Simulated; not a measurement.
Structures of SbW3: which is lowest?

Plane-wave DFT with scalar-relativistic PAW potentials, cutoff 420 eV, Γ-centred meshes chosen by cell and gap, Gaussian smearing with energies taken to zero width. Every cell was relaxed (cell and atoms) in a run of its own, within the symmetry of its start. Functional: PBE.

Relaxed structures (starts from databases or built by putting these elements on another compound's sites):
A. I4/mmm, 4 atoms in the computed cell, a = 3.973 Å, c = 8.675 Å; sites (symmetry × multiplicity) Sb 4/mmm × 2, W -4m2 × 4 + 4/mmm × 2; start: built
B. Pm-3n, 8 atoms in the computed cell, a = 5.145 Å; sites (symmetry × multiplicity) Sb m-3. × 2, W -4m.2 × 6; start: built
C. Fm-3m, 4 atoms in the computed cell, a = 6.491 Å; sites (symmetry × multiplicity) Sb m-3m × 4, W -43m × 8 + m-3m × 4; start: built

Problem. Rank them by energy. Could pressure change the order?

Solution.
| structure | group | E − E(lowest) (meV/atom) | V (Å³/atom) | gap on mesh (eV) |
| --- | --- | --- | --- | --- |
| B | Pm-3n | 0.0 | 17.03 | 0.00 |
| C | Fm-3m | 116 | 17.10 | 0.00 |
| A | I4/mmm | 128 | 17.12 | 0.00 |

B is lowest, 116 meV/atom under C. The lowest is also the densest of these, so pressure wouldn't bring one of the others in at first order. Other structures may lie lower than all of these, and vibrations aren't counted.

Spin-orbit coupling is left out, which matters for the bands of heavy elements.

Run times: 3 timed runs behind this (PBE cell relaxation; inputs of 4 to 8 atoms) took 57 s to 2.7 min of wall time each, on one thread of AMD EPYC 7R43 (Zen 3) or Intel Xeon Platinum 8488C (Sapphire Rapids). Launch command: `dft run input.yaml --threads 1 --pin off --max-ram 2560MiB --backend cpu --events-out ev --progress --plain --runs-dir out`. The hosts were shared, so the times are rough. The program was a development build.
